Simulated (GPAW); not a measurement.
Crystal: VAs.

```
V As
1.0
     3.06811    0.00000    0.00000
     0.00000    3.06811    0.00000
     0.00000    0.00000    3.06811
V As
1 1
Direct
  0.00000 0.00000 0.00000
  0.50000 0.50000 0.50000
```

The cell was built by a generator and needn't be a form met in nature.

Base run:

| Quantity | Value |
| --- | --- |
| Program | GPAW 26.7.0 |
| Functional | r2SCAN |
| Potentials or basis | GPAW PAW data sets (gpaw-data 1.2.1) |
| Cutoff | 600 eV |
| Basis | pw |
| k mesh | 7 × 7 × 7 |
| Occupations | fermi-dirac, width 0.05 eV |
| Spin | collinear spin, ferromagnetic start |
| Starting moments | [2.0, 0.0] μB |
| Hubbard terms | V d U = 6 eV |

Its results: band gap on the k mesh none (metal or under the smearing width); pressure 36.8 GPa; net moment 2.99 μB per cell; site moments V +2.80; As -0.20 μB.

The run is repeated on the same cell with these changes: hubbard terms from V d U = 6 eV to V d U = 2 eV. What comes out?

Band gap on the k mesh none (metal or under the smearing width); pressure 17.0 GPa; net moment 2.40 μB per cell; site moments V +2.34; As -0.26 μB.

Caveats: the PAW data sets were made with another functional, which shifts forces and pressure a little; the U is typed as a test and isn't derived for this compound; the pressure on the cell as given is tens of GPa (some runs).

Not every run made on this cell is shown here.

Timing: two timed runs behind this (inputs of 2 atoms) needed 2.1 min of wall time each, on one thread of Arm Neoverse V1. The hosts were shared with other jobs, which can slow a run.
